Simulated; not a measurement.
All numbers below come from DFT PBE, scalar-relativistic, plane waves, PAW, and for the lanthanide a 4f-in-core norm-conserving potential. Cutoff 690 eV, Γ-centred meshes of about 0.25 Å⁻¹ or finer for metals and 0.3 Å⁻¹ for insulators (2π included), Gaussian smearing. No spin polarisation.

Temperature and zero-point effects are left out.

Two forms of Tm2Te3 were relaxed alike.

A.

```
CELL_PARAMETERS angstrom
4.33022 0.00000 0.00000
-2.16511 3.75008 0.00000
0.00000 0.00000 11.29690
ATOMIC_POSITIONS crystal
Tm 0.33333 0.66667 0.32380
Tm 0.66667 0.33333 0.67620
Te 0.00000 0.00000 0.50000
Te 0.33333 0.66667 0.81432
Te 0.66667 0.33333 0.18568
```

B.

```
CELL_PARAMETERS angstrom
2.16411 1.24945 11.01149
-2.16411 1.24945 11.01149
0.00000 -2.49890 11.01149
ATOMIC_POSITIONS crystal
Tm 0.60638 0.60638 0.60638
Tm 0.39362 0.39362 0.39362
Te 0.22574 0.22574 0.22574
Te 0.77426 0.77426 0.77426
Te 0.00000 0.00000 0.00000
```

Problem. Which form is favoured at zero pressure, and by what margin per atom?

Solution. They are level within the accuracy (1 meV/atom apart, with B the lower in these runs). A has space group P-3m1 (No. 164), 36.7 Å³/atom and a gap of 1.10 eV on its mesh; B has the tetradymite type, space group R-3m (No. 166), 35.7 Å³/atom and a gap of 1.08 eV. In A, Tm has 3 Te at 2.95 Å and 3 Te at 3.20 Å; around Te on a site of symmetry -3m lie 6 Tm at 3.20 Å; Te on a site of symmetry 3m has 3 Tm at 2.95 Å. In B, around Tm lie 3 Te at 2.95 Å and 3 Te at 3.20 Å; Te on a site of symmetry 3m has 3 Tm at 2.95 Å; Te on a site of symmetry -3m is surrounded by 6 Tm at 3.20 Å. Both come from trial cells of a structure search.

No dispersion correction is applied, so the spacing and binding between layers, chains or molecules are poorly described (P-3m1, R-3m), and this can change margins and order among such cells. Spin–orbit coupling, which can matter for Te, is left out. Kohn–Sham gaps at this level usually fall short of measured ones. The missing spin–orbit coupling can work the other way here. Cells relaxed within their symmetry can be saddle points.

The lanthanide is trivalent by construction, without f bands, f moments or other valences.

Time and hardware: of two of the runs behind this (PBE cell relaxation; inputs of 5 atoms), the shorter took 2.6 min of wall time and the longer 3.2 min, on one thread of Arm Neoverse V2. Launch command: `dft run input.yaml --threads 1 --pin off --max-ram 2816MiB --backend cpu --events-out ev --progress --plain --runs-dir out`. The hosts were shared, so the times are rough. The program was a development build.
